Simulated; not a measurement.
**PbFCl-type ThNCl**

Level of theory: DFT, PBE, scalar-relativistic, no spin polarisation; plane waves to 420 eV with PAW datasets, 6×6×4 k-mesh, Gaussian smearing of 0.05 eV; PAW files: the program's generated set soft_2.

```yaml
crystal:
  lattice:
    - [4.09455, 0.00000, 0.00000]
    - [0.00000, 4.09455, 0.00000]
    - [0.00000, 0.00000, 7.04941]
  atoms:
    - { symbol: Th, position: [0.50000, 0.00000, 0.16378] }
    - { symbol: Th, position: [0.00000, 0.50000, 0.83622] }
    - { symbol: N, position: [0.00000, 0.00000, 0.00000] }
    - { symbol: N, position: [0.50000, 0.50000, 0.00000] }
    - { symbol: Cl, position: [0.50000, 0.00000, 0.62302] }
    - { symbol: Cl, position: [0.00000, 0.50000, 0.37698] }
```

The structure was built from a prototype; whether the compound forms in it isn't claimed.

At this volume the pressure is -0.07 GPa.

The cell has space group P4/nmm (read at 0.01 Å). In it the stress is -0.08, -0.08, -0.06, 0.00, 0.00, 0.00 GPa and the largest force component 0.002 eV/Å. Each change below starts from this cell, without further relaxation. Stress is in GPa, positive in compression, in the order xx, yy, zz, yz, xz, xy; energies are counted from the cell above.

Question: What happens when atom 6 (Cl) is moved by 0.05 Å along x?

Answer: The energy changes by 2.7 meV per cell, and the force on it along the shift is -0.106 eV/Å (−F/u = 2.12 eV/Å²). Stress: -0.07, -0.06, -0.05, 0.00, 0.00, 0.00.
| atom | Fx (eV/Å) | Fy | Fz |
| --- | --- | --- | --- |
| Th1 | -0.003 | 0.000 | -0.004 |
| Th2 | 0.005 | 0.000 | 0.002 |
| N3 | 0.017 | 0.000 | 0.000 |
| N4 | 0.024 | 0.000 | -0.002 |
| Cl5 | 0.063 | 0.000 | 0.003 |
| Cl6 | -0.106 | 0.000 | 0.000 |
In a harmonic crystal the energy would rise by −½F·u = ½ × 2.12 × 0.05² eV = 2.7 meV, which matches.

Question: What happens when atom 5 (Cl) is moved by 0.08 Å along y?

Answer: The energy changes by 6.8 meV per cell, and the force on it along the shift is -0.170 eV/Å (−F/u = 2.13 eV/Å²). Stress: -0.03, -0.05, -0.02, -0.01, 0.00, 0.00.
```
atom  Fx (eV/Å)      Fy      Fz
 Th1      0.000   0.009  -0.003
 Th2      0.000  -0.005   0.008
  N3      0.000   0.027   0.000
  N4      0.000   0.038   0.004
 Cl5      0.000  -0.170  -0.002
 Cl6      0.000   0.101  -0.007
```
In a harmonic crystal the energy would rise by −½F·u = ½ × 2.13 × 0.08² eV = 6.8 meV, which matches.

Question: What stress follows from an engineering strain of -2 % in xy, atoms carried along?

Answer: -0.04, -0.04, -0.04, 0.00, 0.00, 1.64 GPa; the energy changes by 12.1 meV per cell. The gap on the mesh goes from 2.52 eV to 2.48 eV.
The change of the stress over the strain gives a clamped-atom stiffness of about 82 GPa for this component.
In a harmonic crystal the energy would rise by V(½Cε² − σ₀ε), with σ₀ the stress of the unstrained cell, = 12.1 meV, which matches.

Question: A single strain component, atoms carried along, gave the stress -0.95, -0.95, -1.43, 0.00, 0.00, 0.00. Which component, and about how large?

Answer: An engineering strain of 1 % in zz; the energy changes by 5.5 meV per cell.

Question: All atoms and the cell are disturbed at random:
```xyz
6
Lattice="4.1376 0.0207 -0.0203 0.0207 4.0796 -0.0095 -0.0349 -0.0164 7.1371" Properties=species:S:1:pos:R:3 pbc="T T T"
Th    2.0579    0.0356    1.1805
Th    0.0143    2.0101    5.9423
N    -0.0510    0.0405    0.0158
N     2.0447    2.0653    0.0171
Cl    2.0758   -0.0212    4.4233
Cl    0.0259    1.9873    2.6506
```
Give the energy change, the stress and the forces.

Answer: 103.0 meV per cell; stress -3.39, -1.88, -3.17, -0.30, 1.00, -0.81 GPa. The gap on the mesh goes from 2.52 eV to 2.30 eV.
```tsv
atom	Fx (eV/Å)	Fy	Fz
Th1	0.010	-0.052	-0.633
Th2	-0.470	0.233	1.112
N3	0.467	-0.313	-0.328
N4	0.109	0.023	-0.437
Cl5	-0.054	0.012	0.077
Cl6	-0.062	0.096	0.209
```

Question: All atoms and the cell are disturbed at random:
```xyz
6
Lattice="4.0556 -0.0082 0.0337 -0.0082 4.0976 0.0354 0.0580 0.0609 6.9701" Properties=species:S:1:pos:R:3 pbc="T T T"
Th    1.9692   -0.1160    1.1196
Th   -0.0550    2.1711    5.9090
N    -0.0396   -0.0415    0.0300
N     2.0504    1.9368    0.0039
Cl    2.2449    0.1130    4.2559
Cl    0.0173    2.1926    2.7256
```
Give the energy change, the stress and the forces.

Answer: 467.2 meV per cell; stress 8.71, 5.49, 5.86, 2.60, -2.57, 0.43 GPa. The gap on the mesh goes from 2.52 eV to 3.08 eV.
```
atom  Fx (eV/Å)      Fy      Fz
 Th1      0.055   0.616   1.871
 Th2      1.344  -1.256  -2.528
  N3      0.062   0.147  -0.108
  N4     -1.325   0.769   0.696
 Cl5     -0.430  -0.090   0.576
 Cl6      0.294  -0.185  -0.506
```

Kohn–Sham gaps of semilocal functionals lie under measured ones, often by a third or more. Spin–orbit coupling, which matters for such heavy elements, is left out.

Run times: 7 timed runs behind this (PBE single point; inputs of 6 atoms) took 2.2 to 18 s of wall time each (median 4.9 s), on 4 threads (processor not recorded). The program was a development build.
